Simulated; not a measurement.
## A trial form of Y₄F₃

Computed with DFT PBE, scalar-relativistic, plane waves, PAW. Cutoff 420 eV, Gaussian smearing, Γ-centred meshes. Cell and atoms relax first on a coarse mesh, the cell is then made exact in the group found at 0.06 to 0.08 Å, and last on a converged mesh; the steps can't lower the symmetry of their start. No spin polarisation.

Recipe of this trial structure of Y₄F₃: species swapped into a database cell of Ti4H3 (P-42m, No. 111), with Y on the Ti sites and F on the H sites. The dimensions are guesses.

```cif
data_structure
_symmetry_space_group_name_H-M 'P 1'
_symmetry_Int_Tables_number 1
_cell_length_a 4.9529
_cell_length_b 4.9529
_cell_length_c 5.1263
_cell_angle_alpha 90.000
_cell_angle_beta 90.000
_cell_angle_gamma 90.000
_cell_volume 125.76
loop_
_atom_site_label
_atom_site_type_symbol
_atom_site_fract_x
_atom_site_fract_y
_atom_site_fract_z
_atom_site_occupancy
Y1 Y 0.25549 0.25549 0.25972 1
Y2 Y 0.74451 0.74451 0.25972 1
Y3 Y 0.74451 0.25549 0.74028 1
Y4 Y 0.25549 0.74451 0.74028 1
F1 F 0.00000 0.00000 0.00000 1
F2 F 0.00000 0.00000 0.50000 1
F3 F 0.50000 0.50000 0.00000 1
```

Energies over the elements count from the elements' standard structures at the same level (F₂ as a molecule), with no fitted energy shifts.

**Question.** What does it relax into?

**Answer.** The symmetry stays P-42m (No. 111). The volume per atom grows by 24.1 %, from 18.0 to 22.3 Å³. The shortest distance goes from 2.17 Å (Y–F) to 2.31 Å (Y–F). Conventional cell: a = 5.409 Å, c = 5.333 Å. Y has 3 F at 2.31–2.37 Å; around F on its first site lie 4 Y at 2.37 Å and 2 F at 2.67 Å; F on its second site is surrounded by 4 Y at 2.35 Å and 2 F at 2.67 Å; F on its third site has 4 Y at 2.31 Å.

```cif
data_structure
_symmetry_space_group_name_H-M 'P 1'
_symmetry_Int_Tables_number 1
_cell_length_a 5.4092
_cell_length_b 5.4092
_cell_length_c 5.3328
_cell_angle_alpha 90.000
_cell_angle_beta 90.000
_cell_angle_gamma 90.000
_cell_volume 156.03
loop_
_atom_site_label
_atom_site_type_symbol
_atom_site_fract_x
_atom_site_fract_y
_atom_site_fract_z
_atom_site_occupancy
Y1 Y 0.25430 0.25430 0.25269 1
Y2 Y 0.74570 0.74570 0.25269 1
Y3 Y 0.74570 0.25430 0.74731 1
Y4 Y 0.25430 0.74570 0.74731 1
F1 F 0.00000 0.00000 0.00000 1
F2 F 0.00000 0.00000 0.50000 1
F3 F 0.50000 0.50000 0.00000 1
```

**Question.** Give its energy and gap.

**Answer.** The energy over the elements is −2.18 eV/atom and the gap on the 6×6×6 mesh of the 7-atom cell is 0 eV (a metal).

A negative formation energy is needed for stability but isn't enough: competing phases decide.

The last run used Gaussian smearing of 0.10 eV. An odd number of electrons in the primitive cell allows no gap without spin; a larger cell or a magnetic state could open one. A later test with randomly moved atoms came back to the same energy, though modes that don't fit the test's cell weren't probed.

Wall-clock times with 7 atoms in the input, where recorded: PBE single point (2 runs), 49 to 58 s each; PBE cell relaxation (2 runs), 29 to 80 s each. They ran on one thread of Intel Xeon at 2.7 GHz. Launch command: `dft run input.yaml --threads 1 --pin off --max-ram 2560MiB --backend cpu --events-out ev --progress --plain --runs-dir out`. This isn't a like-for-like benchmark. The hosts were shared, so the times are rough. The program was a development build.
